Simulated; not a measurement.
Method: DFT PBE, scalar-relativistic, plane waves, PAW. Settings: cutoff 420 eV, Γ-centred meshes spaced at most about 0.3 Å⁻¹, and about 0.25 Å⁻¹ or finer for metals (2π included), Gaussian smearing. No spin polarisation.

All energies are static (0 K, no zero-point motion).

Two forms of Cd3CuO were relaxed alike.

A.

```yaml
crystal:
  lattice:
    - [3.25655, 0.00000, 0.00000]
    - [0.00000, 3.25655, 0.00000]
    - [0.00000, 0.00000, 8.21730]
  atoms:
    - { symbol: Cd, position: [0.50000, 0.50000, 0.68968] }
    - { symbol: Cd, position: [0.50000, 0.50000, 0.31032] }
    - { symbol: Cd, position: [0.00000, 0.00000, 0.00000] }
    - { symbol: Cu, position: [0.00000, 0.00000, 0.50000] }
    - { symbol: O, position: [0.50000, 0.50000, 0.00000] }
```

B.

```yaml
crystal:
  lattice:
    - [3.15098, 0.00000, 0.00000]
    - [0.00000, 3.15098, 0.00000]
    - [0.00000, 0.00000, 10.03130]
  atoms:
    - { symbol: Cd, position: [0.50000, 0.50000, 0.50000] }
    - { symbol: Cd, position: [0.50000, 0.50000, 0.16474] }
    - { symbol: Cd, position: [0.50000, 0.50000, 0.83526] }
    - { symbol: Cu, position: [0.00000, 0.00000, 0.00000] }
    - { symbol: O, position: [0.00000, 0.00000, 0.50000] }
```

Task: Which form is favoured at zero pressure, and by what margin per atom?

Result: A is lower, by 109 meV/atom. A has space group P4/mmm (No. 123), 17.4 Å³/atom and no gap on its mesh; B has space group P4/mmm (No. 123), 19.9 Å³/atom and no gap. Counting Cd or Cu atoms around O (for each partner element, those within 1.25 times its shortest distance or 1.15 times the sum of covalent radii, where it is the nearest in units of that sum or under 1.3), A has O 6 and B has O 4. The denser one is the lower, and pressure would at first widen the difference. Both come from invented guesses.

A magnetic state wasn't ruled out in cells without spin, among them P4/mmm at 17.4 Å³/atom, P4/mmm at 19.9 Å³/atom. No Hubbard U is applied to the 3d shell of Cu. Cells relaxed within their symmetry can be saddle points.
